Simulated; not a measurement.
Theory: DFT PBE, scalar-relativistic, plane waves, PAW. All cells share a 420 eV cutoff and Γ-centred k meshes spaced at most about 0.3 Å⁻¹ (about 0.25 or finer for metals, 2π included). No spin polarisation in the final relaxations.

All energies are static (0 K, no zero-point motion).

Two forms of TiSiMo4 were relaxed alike.

A. Space group F-43m (No. 216), cubic, a = 7.327 Å. Ti has 12 Mo at 3.04 Å and 4 Si at 3.17 Å; Si has 12 Mo at 3.04 Å and 4 Ti at 3.17 Å; around Mo lie 6 Mo at 2.58–2.60 Å, 3 Si at 3.04 Å and 3 Ti at 3.04 Å.

B. Space group P-6m2 (No. 187), hexagonal, a = 2.996 Å, c = 12.147 Å. Ti has 6 Mo at 2.73 Å and 6 Ti at 3.00 Å; Si is surrounded by 6 Mo at 2.58 Å and 6 Si at 3.00 Å; around Mo on its first site lie 3 Si at 2.58 Å, 3 Mo at 2.68 Å and 6 Mo at 3.00 Å; Mo on its second site is surrounded by 3 Mo at 2.68 Å, 3 Ti at 2.73 Å and 6 Mo at 3.00 Å.

**Question.** Which would you expect to be lower, and how large is the difference?

**Answer.** B is lower, by 153 meV/atom. A has space group F-43m (No. 216), 16.4 Å³/atom and no gap on its mesh; B has space group P-6m2 (No. 187), 15.7 Å³/atom and no gap. Counting Mo or Ti atoms around Si (for each partner element, those within 1.25 times its shortest distance or 1.15 times the sum of covalent radii, where it is the nearest in units of that sum or under 1.3), A has Si 16 and B has Si 6. The denser one is the lower, and pressure would at first widen the difference. Even the lower one lies +0.06 eV/atom against the reference forms of the elements (uncorrected), so neither is stable at this level. Both come from invented guesses.

Cells relaxed within their symmetry can be saddle points.

Timing: of two of the runs behind this (PBE cell relaxation; inputs of 6 atoms), the shorter took 71 s of wall time and the longer 2 min, on one thread of Arm Neoverse V2. Launch command: `dft run input.yaml --threads 1 --pin off --max-ram 2560MiB --backend cpu --events-out ev --progress --plain --runs-dir out`. The hosts were shared, and the program was a development build.
